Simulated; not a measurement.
The elements of this relaxed trial crystal are hidden behind letters.

```
lattice vectors (Å)
   2.9382    0.0000    0.0000
   0.0000    2.9382    0.0000
   0.0000    0.0000   13.1770
fractional positions
X 0.0000 0.5000 0.9142
X 0.5000 0.0000 0.0858
Z 0.0000 0.5000 0.2436
Z 0.5000 0.0000 0.7564
Z 0.5000 0.0000 0.3407
Z 0.0000 0.5000 0.4476
Z 0.0000 0.5000 0.6593
Z 0.5000 0.0000 0.5524
Q 0.5000 0.0000 0.9199
Q 0.0000 0.5000 0.0801
```

Computed with DFT PBE, scalar-relativistic, plane waves, PAW. The final run on the 10-atom cell used 420 eV, a Γ-centred 10×10×4 mesh, 0.10 eV smearing and collinear spin.

```
Space group                                 : P4/nmm (No. 129)
Conventional cell                           : a = 2.938 Å, c = 13.177 Å
Volume per atom                             : 11.38 Å³
Density                                     : 6.07 g/cm³
Formation energy                            : −0.84 eV/atom
Gap on the 10×10×4 mesh of the 10-atom cell : 0 eV (a metal)
Net moment per atom                         : 1.55 μB
```

Energies are uncorrected and count from the elements' standard states at the same level.

Question: X is an s-block element of period 3, Z is a d-block element of period 4 and Q is a p-block element of period 2. Which elements are they?

Answer: X = Mg, Z = Fe, Q = O, so the formula is MgFe3O. Density times volume gives a mean mass of 6.07 × 11.38/1.6605 = 41.6 u per atom, and this set has 41.6 u. Mg is surrounded by 5 O at 2.08–2.19 Å, 8 Mg at 2.94–3.07 Å, 4 Fe at 2.94 Å and 1 Fe at 3.36 Å; Fe on its first site has 1 O at 2.15 Å, 4 Fe at 2.44 Å, 1 Fe at 2.69 Å, 4 Fe at 2.94 Å and 4 Mg at 2.94 Å; O has 5 Mg at 2.08–2.19 Å and 1 Fe at 2.15 Å; 2 more sites not described. Other sets within the hints have nearly the same mass, so mass alone doesn't settle it; this one was computed.

No Hubbard U is applied to the 3d shell of Fe. Another magnetic order may lie lower. Symmetry constrained the relaxation, so the result can be a saddle point. Another cell of the same search, in P4/mmm, lies 73 meV/atom lower, so this cell isn't the stable form at this level.

Time and hardware: 3 of the runs behind this (PBE cell relaxation; inputs of 10 to 15 atoms) took 2 to 20 min of wall time each, on one thread of Intel Xeon Platinum 8375C (Ice Lake). Launch command: `dft run input.yaml --threads 1 --pin off --max-ram 2560MiB --backend cpu --events-out ev --progress --plain --runs-dir out`. The hosts were shared, and the program was a development build.
